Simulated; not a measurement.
Ca3Ge: from a trial structure to a relaxed crystal

All numbers below come from an electronic-structure code, DFT PBE, scalar-relativistic, plane waves, PAW. Cutoff 420 eV, Γ-centred k mesh, Gaussian smearing, no spin polarisation in the final step.

Ca3Ge was placed on the anti-BiF3 (D0_3) structure type (Fm-3m, No. 225), with Ge in place of Bi, Ca in place of F, at a guessed volume.

```
Ca Ge
1.0
     0.00000    3.88160    3.88160
     3.88160    0.00000    3.88160
     3.88160    3.88160    0.00000
Ca Ge
3 1
Cartesian
  3.8816 3.8816 3.8816
  1.9408 1.9408 1.9408
  5.8224 5.8224 5.8224
  0.0000 0.0000 0.0000
```

Cell and atoms relax at zero pressure; the relaxation can't lower the symmetry of the start.

Formation energies are uncorrected and refer to the elements' standard structures at the same level.

(1) Describe the relaxed structure.

(2) What are its volume, energy, density and gap?

Results:

(1) It keeps Fm-3m (No. 225). The result has the BiF3 (D0_3) structure. Conventional cell: a = 7.814 Å. Around Ca on Wyckoff site b (1 atom of the primitive cell) lie 8 Ca at 3.38 Å and 6 Ge at 3.91 Å; Ca on Wyckoff site c (2 atoms of the primitive cell) is coordinated by 4 Ca at 3.38 Å, 4 Ge at 3.38 Å and 6 Ca at 3.91 Å; Ge has 8 Ca at 3.38 Å and 6 Ca at 3.91 Å.

```cif
data_structure
_symmetry_space_group_name_H-M 'Fm-3m'
_symmetry_Int_Tables_number 225
_cell_length_a 7.8140
_cell_length_b 7.8140
_cell_length_c 7.8140
_cell_angle_alpha 90.000
_cell_angle_beta 90.000
_cell_angle_gamma 90.000
_cell_volume 477.10
loop_
_atom_site_label
_atom_site_type_symbol
_atom_site_symmetry_multiplicity
_atom_site_Wyckoff_symbol
_atom_site_fract_x
_atom_site_fract_y
_atom_site_fract_z
_atom_site_occupancy
Ca1 Ca 4 b 0.50000 0.00000 0.00000 1
Ca2 Ca 8 c 0.25000 0.75000 0.75000 1
Ge1 Ge 4 a 0.00000 0.00000 0.00000 1
```

(2) The volume per atom is 29.82 Å³ and the density is 2.69 g/cm³. The energy over the elements is -0.13 eV/atom and the gap on the 10×10×10 mesh is 0 eV (a metal).

The final run used a 10×10×10 mesh on its 4-atom cell and 0.10 eV smearing. For metals, differences of a few meV/atom aren't resolved. Symmetry constrained the relaxation, so the result can be a saddle point.

Cost: 2 runs of about 0.55 core-minutes in all, on Arm Neoverse V2 (shared hosts).